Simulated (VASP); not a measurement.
**VASP 6.6.1, PBE single-point calculation, MgSe (wurtzite)**

INCAR

```
SIGMA = 0.02
ENCUT = 520
EDIFF = 1E-7
LASPH = .TRUE.
ISIF = 2
IBRION = -1
NSW = 0
ISMEAR = -1
LWAVE = .FALSE.
LREAL = .FALSE.
PREC = Accurate
NBANDS = 16
LCHARG = .FALSE.
GGA = PE
NELM = 120
```

KPOINTS

```
KPOINTS created by Atomic Simulation Environment
0
Gamma
12 12 4
0 0 0
```

KPOINTS_OPT

```
special points
6
Reciprocal
0.0000000000 0.0000000000 0.0000000000 1
0.5000000000 0.0000000000 0.0000000000 1
0.3333333333 0.3333333333 0.0000000000 1
0.0000000000 0.0000000000 0.5000000000 1
0.5000000000 0.0000000000 0.5000000000 1
0.3333333333 0.3333333333 0.5000000000 1
```

POSCAR

```
Mg Se
 1.0000000000000000
     4.2228066807503462    0.0000000000000000    0.0000000000000000
    -2.1114033403751731    3.6570578608004443   -0.0000000000000000
    -0.0000000000000000    0.0000000000000000    6.8121621462937538
 Mg  Se
   2   2
Cartesian
  0.0000000000000001  2.4380385738669625 -0.0130112388456865
  2.1114033403751726  1.2190192869334813  3.3930698343011900
  0.0000000000000001  2.4380385738669625  2.5675720437058440
  2.1114033403751726  1.2190192869334813  5.9736531168527209
```

VASP ran with the recommended PBE PAW datasets (16 valence electrons in the cell).

Command

```
mpirun -np 1 vasp_std
```

OSZICAR

```
N       E                     dE             d eps       ncg     rms          rms(c)
DAV:   1     0.622399338261E+02    0.62240E+02   -0.57062E+03  1824   0.793E+02
DAV:   2    -0.992477500392E+01   -0.72165E+02   -0.65453E+02  2520   0.127E+02
DAV:   3    -0.156861962607E+02   -0.57614E+01   -0.57362E+01  2464   0.396E+01
DAV:   4    -0.157451598417E+02   -0.58964E-01   -0.58959E-01  2040   0.485E+00
DAV:   5    -0.157457114144E+02   -0.55157E-03   -0.55156E-03  2512   0.486E-01    0.423E+00
DAV:   6    -0.151075347573E+02    0.63818E+00   -0.82620E-01  1960   0.399E+00    0.260E+00
DAV:   7    -0.150406618315E+02    0.66873E-01   -0.36186E-01  2304   0.264E+00    0.139E+00
DAV:   8    -0.150525199079E+02   -0.11858E-01   -0.18422E-02  1944   0.816E-01    0.435E-01
DAV:   9    -0.150520850547E+02    0.43485E-03   -0.48562E-04  2432   0.134E-01    0.235E-01
DAV:  10    -0.150524437092E+02   -0.35865E-03   -0.13951E-03  1944   0.163E-01    0.562E-02
DAV:  11    -0.150524447126E+02   -0.10034E-05   -0.12209E-04  2136   0.540E-02    0.361E-02
DAV:  12    -0.150524498686E+02   -0.51560E-05   -0.29992E-05  2176   0.255E-02    0.861E-03
DAV:  13    -0.150524499813E+02   -0.11266E-06   -0.78994E-07  2360   0.437E-03    0.563E-03
DAV:  14    -0.150524497930E+02    0.18830E-06   -0.33432E-07  2136   0.280E-03    0.981E-04
DAV:  15    -0.150524498048E+02   -0.11796E-07   -0.10035E-07  1248   0.144E-03
   1 F= -.15052450E+02 E0= -.15052450E+02  d E =-.285600E-10
       N       E                     dE             ncg
DAV:   1     0.139043455226E+04   -0.19273E+04      192
DAV:   2     0.993599451535E+03   -0.39684E+03      264
DAV:   3     0.965036493383E+03   -0.28563E+02      248
DAV:   4     0.964766599113E+03   -0.26989E+00      224
DAV:   5     0.964763617131E+03   -0.29820E-02      240
DAV:   6     0.964763553849E+03   -0.63282E-04      232
DAV:   7     0.964763552109E+03   -0.17399E-05      248
DAV:   8     0.964763552058E+03   -0.51308E-07      224
```

From OUTCAR

```
k-points           NKPTS =     57   k-points in BZ     NKDIM =     57   number of bands    NBANDS=     16

   NELECT =      16.0000    total number of electrons

   dimension x,y,z NGX =    32 NGY =   32 NGZ =   54
   dimension x,y,z NGXF=    64 NGYF=   64 NGZF=  108

  energy-cutoff  :      520.00
  volume of cell :      105.20
      direct lattice vectors                 reciprocal lattice vectors
     4.222806681  0.000000000  0.000000000     0.236809325  0.136721928  0.000000000
    -2.111403340  3.657057861  0.000000000     0.000000000  0.273443855  0.000000000
     0.000000000  0.000000000  6.812162146     0.000000000  0.000000000  0.146796271

 k-points in reciprocal lattice and weights: KPOINTS created by Atomic Simulation Env
   0.00000000  0.00000000  0.00000000       0.002
   0.08333333  0.00000000  0.00000000       0.010
   0.16666667  0.00000000  0.00000000       0.010
   0.25000000 -0.00000000  0.00000000       0.010
   0.33333333  0.00000000  0.00000000       0.010
   0.41666667  0.00000000  0.00000000       0.010
   0.50000000 -0.00000000  0.00000000       0.005
   0.08333333  0.08333333  0.00000000       0.010
   ...

 E-fermi :   1.1089

 k-point     1 :       0.0000    0.0000    0.0000
  band No.  band energies     occupation
      1     -10.9410      2.00000
      2     -10.3604      2.00000
      3      -2.5206      2.00000
      4       0.2231      2.00000
      5       0.2231      2.00000
      6       0.6639      2.00000
      7       0.6639      2.00000
      8       0.7339      2.00000
      9       3.3866      0.00000
     10       4.6426      0.00000
     11       7.5203      0.00000
     12       7.5203      0.00000
     13       8.0873      0.00000
     14       8.5416      0.00000
     15       8.5416      0.00000
     16       9.4599      0.00000

 k-point     2 :       0.0833    0.0000    0.0000
  band No.  band energies     occupation
      1     -10.9120      2.00000
      2     -10.3455      2.00000
      3      -2.4694      2.00000
      4      -0.0237      2.00000
      5       0.1596      2.00000
      6       0.3628      2.00000
      7       0.6448      2.00000
      8       0.7062      2.00000
      9       3.7304      0.00000
     10       4.9240      0.00000
     11       7.2996      0.00000
     12       7.6596      0.00000
     13       8.1626      0.00000
     14       8.3266      0.00000
     15       8.6975      0.00000
     16       8.9430      0.00000

 k-point     3 :       0.1667    0.0000    0.0000
  band No.  band energies     occupation
      1     -10.8296      2.00000
      2     -10.3056      2.00000
      3      -2.3206      2.00000
      4      -0.5975      2.00000
      5      -0.2346      2.00000
      6       0.0048      2.00000
      7       0.5830      2.00000
      8       0.6156      2.00000
      9       4.4243      0.00000
     10       5.4558      0.00000
     11       7.0367      0.00000
     12       7.5941      0.00000
     13       7.9723      0.00000
     14       8.3121      0.00000
     15       8.5549      0.00000
     16       8.9231      0.00000

 k-point     4 :       0.2500   -0.0000    0.0000
  band No.  band energies     occupation
      1     -10.7074      2.00000
      2     -10.2547      2.00000
      3      -2.0967      2.00000
      4      -1.2225      2.00000
      5      -0.8327      2.00000
      6      -0.1779      2.00000
      7       0.4505      2.00000
      8       0.4886      2.00000
      9       5.0462      0.00000
     10       5.5256      0.00000
     11       6.8149      0.00000
     12       7.4378      0.00000
     13       8.0102      0.00000
     14       8.1059      0.00000
     15       8.7841      0.00000
     16       9.3269      0.00000

 k-point     5 :       0.3333    0.0000    0.0000
  band No.  band energies     occupation
      1     -10.5684      2.00000
      2     -10.2127      2.00000
      3      -1.9583      2.00000
      4      -1.6124      2.00000
      5      -1.3037      2.00000
      6      -0.3389      2.00000
      7       0.2087      2.00000
      8       0.3911      2.00000
      9       5.1732      0.00000
     10       5.4581      0.00000
     11       6.2503      0.00000
     12       7.8100      0.00000
     13       7.8381      0.00000
     14       8.6487      0.00000
     15       8.8266      0.00000
     16      10.1029      0.00000

 k-point     6 :       0.4167    0.0000    0.0000
  band No.  band energies     occupation
      1     -10.4467      2.00000
      2     -10.1965      2.00000
      3      -2.1987      2.00000
      4      -1.6986      2.00000
      5      -1.3327      2.00000
      6      -0.4466      2.00000
      7      -0.0691      2.00000
      8       0.3200      2.00000
      9       4.9775      0.00000
     10       5.4519      0.00000
     11       5.9611      0.00000
     12       7.6505      0.00000
     13       8.2467      0.00000
     14       8.7602      0.00000
     15       9.2216      0.00000
     16      10.5748      0.00000

 k-point     7 :       0.5000   -0.0000    0.0000
  band No.  band energies     occupation
      1     -10.3927      2.00000
      2     -10.1988      2.00000
      3      -2.3112      2.00000
      4      -1.7964      2.00000
      5      -1.1898      2.00000
      6      -0.4843      2.00000
      7      -0.2230      2.00000
      8       0.2941      2.00000
      9       4.9012      0.00000
     10       5.4049      0.00000
     11       5.8894      0.00000
     12       7.5937      0.00000
     13       8.5771      0.00000
     14       8.7864      0.00000
     15       9.0877      0.00000
     16      10.7776      0.00000

 k-point     8 :       0.0833    0.0833    0.0000
  band No.  band energies     occupation
      1     -10.8563      2.00000
      2     -10.3181      2.00000
      3      -2.3692      2.00000
      4      -0.3758      2.00000
      5      -0.1908      2.00000
      6       0.1476      2.00000
      7       0.5692      2.00000
      8       0.6470      2.00000
      9       4.2410      0.00000
     10       5.3678      0.00000
     11       7.0004      0.00000
     12       7.7142      0.00000
     13       8.1505      0.00000
     14       8.2176      0.00000
     15       8.6312      0.00000
     16       8.6467      0.00000

 k-point     9 :       0.1667    0.0833    0.0000
  band No.  band energies     occupation
      1     -10.7538      2.00000
      2     -10.2726      2.00000
      3      -2.1805      2.00000
      4      -0.9283      2.00000
      5      -0.7064      2.00000
      6      -0.0909      2.00000
      7       0.4493      2.00000
      8       0.5204      2.00000
      9       4.9179      0.00000
     10       5.8066      0.00000
     11       6.8796      0.00000
     12       7.1156      0.00000
     13       7.9424      0.00000
     14       8.1294      0.00000
     15       8.7337      0.00000
     16       8.9683      0.00000

 k-point    10 :       0.2500    0.0833    0.0000
  band No.  band energies     occupation
      1     -10.6223      2.00000
      2     -10.2262      2.00000
      3      -1.9548      2.00000
      4      -1.4643      2.00000
      5      -1.1511      2.00000
      6      -0.3371      2.00000
      7       0.3134      2.00000
      8       0.3274      2.00000
      9       5.4213      0.00000
     10       5.6863      0.00000
     11       6.4371      0.00000
     12       7.4337      0.00000
     13       7.7452      0.00000
     14       8.2179      0.00000
     15       8.9266      0.00000
     16       9.5327      0.00000

 k-point    11 :       0.3333    0.0833    0.0000
  band No.  band energies     occupation
      1     -10.4894      2.00000
      2     -10.1984      2.00000
      3      -2.0378      2.00000
      4      -1.6202      2.00000
      5      -1.3806      2.00000
      6      -0.5217      2.00000
      7       0.0496      2.00000
      8       0.2184      2.00000
      9       5.3383      0.00000
     10       5.6686      0.00000
     11       6.0276      0.00000
     12       7.6330      0.00000
     13       7.9599      0.00000
     14       8.8126      0.00000
     15       8.9093      0.00000
     16      10.0998      0.00000

 k-point    12 :       0.4167    0.0833    0.0000
  band No.  band energies     occupation
      1     -10.3951      2.00000
      2     -10.1970      2.00000
      3      -2.2415      2.00000
      4      -1.7501      2.00000
      5      -1.2023      2.00000
      6      -0.6141      2.00000
      7      -0.1984      2.00000
      8       0.1585      2.00000
      9       5.2003      0.00000
     10       5.5230      0.00000
     11       5.9585      0.00000
     12       7.6011      0.00000
     13       8.4176      0.00000
     14       8.7381      0.00000
     15       9.2070      0.00000
     16      10.5913      0.00000

 ...

  Total        0.7112678      0.7112678      0.6905248      0.0000000      0.0000000      0.0000000
  in kB       10.8324252     10.8324252     10.5165157      0.0000000      0.0000000      0.0000000
  external PRESSURE =      10.7271220 kB  Pullay stress =       0.0000000 kB

 POSITION                                       TOTAL-FORCE (eV/Angst)
 -----------------------------------------------------------------------------------
      0.00000      2.43804      6.79915        -0.000000      0.000000     -0.002737
      2.11140      1.21902      3.39307         0.000000      0.000000     -0.002737
      0.00000      2.43804      2.56757         0.000000     -0.000000      0.002737
      2.11140      1.21902      5.97365         0.000000     -0.000000      0.002737
 -----------------------------------------------------------------------------------
    total drift:                               -0.000000     -0.000000     -0.000322

  FREE ENERGIE OF THE ION-ELECTRON SYSTEM (eV)
  ---------------------------------------------------
  free  energy   TOTEN  =       -15.0524498048 eV

  energy  without entropy=      -15.0524498047  energy(sigma->0) =      -15.05244980
```

```json
{
  "gap between bands v and c": "2.65 eV",
  "least direct gap": "2.65 eV",
  "pressure": "1.1 GPa"
}
```

Band v is the last that the valence electrons fill when counted band by band, and c is the next.

The run took about 71 s on one core of a shared host (Intel Xeon Platinum 8488C) and held 0.33 GiB at most.
